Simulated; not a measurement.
Input

```yaml
crystal:
  lattice:
    - [4.7127743242, 0.0, 0.0]
    - [-2.3563871621, 4.0813822871, 0.0]
    - [0.0, 0.0, 2.7444319206]
  atoms:
    - { symbol: As, position: [1.0, 0.0, 0.0] }
    - { symbol: As, position: [0.3333333333, 0.6666666667, 0.5] }
    - { symbol: As, position: [0.6666666667, 0.3333333333, 0.5] }
hamiltonian:
  xc: pbesol
  pseudopotentials:
    kind: paw
    paw:
      As: "pseudopotentials/As.paw"
basis:
  ecutwfc: 420
  fft_grid_basis: typed
kpoints:
  mp_grid: { grid: [9, 9, 13], shift: [0, 0, 0] }
magnetization:
  spin_polarized: false
scf:
  occupations: { method: fermi_dirac, width: 0.1 }
  lower_state_search: "off"
output:
  stress: true
  write_density: true
  write_potential: true
  elf: true
  volumetric_format: npy
```

Output

```
Warning: the record states the generating functional pbe (its physics header spells it `PBE`), which answers neither for hamiltonian.xc's functional nor for the pbesol family's — results may be inconsistent (PPs are generated against a specific XC)
Engine: dft, aarch64-unknown-linux-gnu
Pseudopotentials: kind: paw
Pseudopotential: As, paw, valence charge 15, recommended cutoff 420 eV (normal) 
Functional definition: PBEsol
  exchange = pbesol_x
  correlation = pbesol_c
Crystal: 3 atoms, lattice volume = 52.788 Å³
Basis set: ecut = 420 eV, 1023 PW (Γ)
Bands: 27, of which v1, the nominal top of the filled ones, is band 23 counted from 1 (22 counted from 0)
Symmetry: 24 space group operations
Space group: P6/mmm (ITA 191), of the structure as read, at distance tolerance 3.8e-5 Å
k-points: 84 of 1053
Non-local potential: As, projectors of the file, l = 0: 2, l = 1: 2, l = 2: 3, l = 3: 1
PAW form: soft (Blöchl's): semilocal exchange-correlation on the pseudo side does not see the compensation charge
PAW frozen core: As, regenerated for the run's functional, and the local potential with it (the file was generated under x = pbe(κ = 0.804, μ = 0.2195149727645171), c = pbe(β = 0.06672455060314922))
PAW one-centre angular grid: As, 590 points (default); XC on 64 Gauss nodes
Initial density: superposition of atomic densities (neutral atoms: chi_scale 0, normalization atom), corrected by the library's trained network
Initial wavefunctions: pseudopotential atomic-orbital guess
Functional: x = pbesol(κ = 0.804, μ = 0.12345679012345678), c = pbesol(β = 0.046)
SCF iter   1: F=—  HF=-14437.889275 eV  |F-HF|=—  |Δ(HF+E_count)|=         —  Δρ=2.23e-3  dr2=2.42e-3  ethr=1.77e-3  ⟨swp⟩=5.2  Hψ=8688  notcnv=0
SCF iter   2: F=—  HF=-14437.888567 eV  |F-HF|=—  |Δ(HF+E_count)|=   7.08e-4  Δρ=1.46e-3  dr2=1.32e-3  ethr=5.37e-6  ⟨swp⟩=2.4  Hψ=4905  notcnv=0
SCF iter   3: F=—  HF=-14437.888496 eV  |F-HF|=—  |Δ(HF+E_count)|=   7.15e-5  Δρ=3.02e-4  dr2=5.74e-5  ethr=2.94e-6  ⟨swp⟩=2.1  Hψ=2583  notcnv=0
SCF iter   4: F=—  HF=-14437.888495 eV  |F-HF|=—  |Δ(HF+E_count)|=   1.01e-6  Δρ=4.54e-5  dr2=5.56e-7  ethr=1.28e-7  ⟨swp⟩=2.1  Hψ=3899  notcnv=0
SCF iter   5: F=—  HF=-14437.888494 eV  |F-HF|=—  |Δ(HF+E_count)|=   1.28e-6  Δρ=1.34e-5  dr2=5.48e-8  ethr=1.23e-9  ⟨swp⟩=2.0  Hψ=4202  notcnv=0
SCF iter   6: F=-14437.888494 eV  HF=-14437.888494 eV  |F-HF|=2.37e-8  |Δ(HF+E_count)|=   3.03e-9  Δρ=4.73e-6  dr2=6.13e-9  ethr=1.22e-10  ⟨swp⟩=8.1  Hψ=13674  notcnv=0
SCF 1 converged in 6 iterations: F = -14437.888494 eV  dr2 = 6.13e-9
SCF converged after 6 iterations
Free energy (F): -14437.888494 eV
Harris-Foulkes:  -14437.888494 eV  (|F-HF|=2.37e-8)
Internal energy: -14437.837004 eV  (E = F + TS)
E sigma→0 (E₀):  -14437.862749 eV
Entropy (-TS):   -0.051490 eV (-17.163 meV/atom)
Fermi energy:    13.747340 eV
--- Per-component energies (eV) ---
  E_band       = -563.908383
  E_kinetic    = 310.411656
  E_local      = -4159.793612  (includes V_loc(G=0)·N_el)
  E_nonlocal   = -2005.741978
  E_hartree    = 2416.972693
  E_xc         = -238.374178
  E_vxc        = -240.527041  (∫ρ·V_xc dr)
  E_paw        = -5376.138824  (= ΣΔE_a)
  E_vpaw       = 697.802786  (= ΣTr[D̂ρ^β])
  E_aug_tail   = 0.000018  (compensation charges beyond the density's cutoff)
  E_ewald      = -5388.072065
  E_core_change = 2.899286  (= ΣΔE_core)
  E_smearing   = -0.051490  (= −TS)
  E_closure    = 0.000000  (closes the sum)
  Σ components = -14437.888494   (vs F -14437.888494, Δ=0.00e0)
--- Stress (GPa, compression-positive) ---
        3.010177       0.000000      -0.000000
        0.000000       3.010177      -0.000000
       -0.000000      -0.000000       7.183068
  P = ⅓ Tr σ = 4.4011 GPa (44.011 kbar)
--- Band table (eV; the first three rows and the last of 84) ---
  k-point 0: bands = ["-22.5454", "-22.5181", "-22.5181", "-22.5098", "-22.4885", "-22.4885", "-22.4820", "-22.4820", "-22.4659", "-22.4659", "-22.4055", "-22.3534", "-22.3534", "-22.3458", "-22.3458", "-2.1156", "3.9067", "4.0806", "8.6066", "8.6066", "8.8987", "8.8987", "16.4457", "19.9783", "19.9783", "21.0175", "21.0418"]
  k-point 1: bands = ["-22.5408", "-22.5179", "-22.5179", "-22.5050", "-22.4885", "-22.4885", "-22.4838", "-22.4838", "-22.4672", "-22.4672", "-22.4007", "-22.3531", "-22.3531", "-22.3472", "-22.3472", "-2.0029", "3.9949", "4.1875", "8.7078", "8.7078", "9.0148", "9.0148", "15.1228", "19.9072", "19.9072", "20.0836", "20.1007"]
  k-point 2: bands = ["-22.5280", "-22.5175", "-22.5175", "-22.4918", "-22.4887", "-22.4887", "-22.4886", "-22.4886", "-22.4709", "-22.4709", "-22.3876", "-22.3522", "-22.3522", "-22.3510", "-22.3510", "-1.6659", "4.2459", "4.5064", "9.0058", "9.0058", "9.3615", "9.3615", "12.9021", "18.1471", "18.1559", "19.5838", "19.5838"]
  k-point 83: bands = ["-22.5361", "-22.5128", "-22.5077", "-22.5077", "-22.4995", "-22.4995", "-22.4860", "-22.4646", "-22.4413", "-22.4413", "-22.3709", "-22.3709", "-22.3503", "-22.3503", "-22.3231", "3.7905", "3.7905", "4.3100", "7.2048", "8.0049", "8.0049", "13.1248", "14.0978", "14.0978", "15.3609", "15.3609", "19.1361"]
```

The PBEsol equation of state behind this (3 atoms in its input) took 7.2 s of wall time on 2 threads (processor not recorded). The program was a development build.
